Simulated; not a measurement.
## Two states of CuF$_{2}$

```
Cu F
1.0
     3.49664   -0.08785    0.09732
    -0.12130    4.41815    0.15303
     0.70410    0.13946    4.63447
Cu F
2 4
Direct
  0.98359 0.98213 0.01289
  0.40720 0.50770 0.46727
  0.93637 0.33027 0.33557
  0.58634 0.78137 0.21701
  0.00204 0.71176 0.71523
  0.45606 0.14883 0.78328
```

Single point with r2SCAN. Cutoff 500 eV, PAW datasets, 5×4×4 (shifted by 0, 0, 0.5 steps) k mesh, fermi-dirac filling (width 0.0841 eV).

State A: Cu1 up, Cu2 up (collinear spin). State B: Cu1 up, Cu2 down (collinear spin).

**Question.** Compare the two self-consistent states.

**Answer.** State B is lower by 17.7 meV an atom at zero smearing.

```json
{"state": "A", "free energy (meV/atom)": "17.5", "largest moment in a small sphere (μB)": "0.75", "net moment (μB/cell)": "2.00", "gap on mesh (eV)": "0.54", "pressure (GPa)": "7.6", "largest force (eV/Å)": "6.06"}
{"state": "B", "free energy (meV/atom)": "0.0", "largest moment in a small sphere (μB)": "0.69", "net moment (μB/cell)": "0.00", "gap on mesh (eV)": "0.82", "pressure (GPa)": "6.9", "largest force (eV/Å)": "5.91"}
```

Origin: a strained cell with displaced atoms, so it need not be a known compound. Caveats: an odd or shifted mesh can miss the band edges, so this level's true gap may be smaller; atoms or cell far from equilibrium.

Time and hardware: of two timed runs behind this (inputs of 6 atoms), the shorter took 2.6 min of wall time and the longer 2.9 min, on one thread (processor not recorded). The program was a development build.
